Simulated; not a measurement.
## The Ag–Au system

All numbers below come from an electronic-structure code, DFT PBE, scalar-relativistic, plane waves, PAW. All cells share a 420 eV cutoff and Γ-centred k meshes spaced at most about 0.3 Å⁻¹ (about 0.25 or finer for metals, 2π included). No spin polarisation.

Energies over the elements count from the elements' standard structures at the same level, with no fitted energy shifts.

Temperature and zero-point effects are left out. The k mesh leaves some 4 meV/atom of noise in the energy of each metallic cell. These runs have no spin–orbit coupling, which can matter for Au.

Database cells and invented structures were relaxed alike (other known phases may be missing); the table has the lowest at each composition. Materials Project cells can be hypothetical. The lowest database cells of Ag (-0.005) and Au (-0.003) lie slightly below the reference, and the hull starts from those values.

| phase | lowest structure | reached from | V (Å³/atom) | ΔE_f (eV/atom) | above hull (eV/atom) | gap on mesh (eV) |
| --- | --- | --- | --- | --- | --- | --- |
| Ag3Au | Pm-3m (No. 221) | a Materials Project cell | 17.8 | -0.047 | 0.000 | 0.00 |
| Ag2Au | P6/mmm (No. 191) | ThCu2 type (P6/mmm) | 18.1 | 0.019 | 0.070 | 0.00 |
| AgAu | P4/mmm (No. 123) | a relaxed cell, shaken at random and relaxed again | 17.8 | -0.062 | 0.000 | 0.00 |
| AgAu2 | Immm (No. 71) | marcasite type (Pnnm), changed on relaxing | 17.9 | -0.050 | 0.002 | 0.00 |
| AgAu3 | Pm-3m (No. 221) | a Materials Project cell | 17.9 | -0.046 | 0.000 | 0.00 |

On the hull of the phases computed: Ag3Au, AgAu, AgAu3. The deepest is AgAu at -0.062 eV/atom. Within 10 meV/atom of the hull, too near to call: AgAu2, AgAu3. Invented structures that reach it: AgAu.

Ag2Au in this cell would release 70 meV/atom by parting into 33.3 % AgAu + 66.7 % Ag3Au (shares of atoms).

The invented AgAu lies 14 meV/atom under the other phases. Space group P4/mmm (No. 123), tetragonal, a = 2.918 Å, c = 4.189 Å. Around Ag lie 4 Ag at 2.92 Å and 8 Au at 2.94 Å; Au is surrounded by 4 Au at 2.92 Å and 8 Ag at 2.94 Å.

Space group P4/mmm (No. 123). a = 2.918 Å, b = 2.918 Å, c = 4.189 Å, α = 90.00°, β = 90.00°, γ = 90.00°
| atom | site | symmetry | x | y | z |
| --- | --- | --- | --- | --- | --- |
| Ag | 1a | 4/mmm | 0.0000 | 0.0000 | 0.0000 |
| Au | 1d | 4/mmm | 0.5000 | 0.5000 | 0.5000 |

Some structure types and database cells were kept out of the candidates from the start, so a known form may be missing.
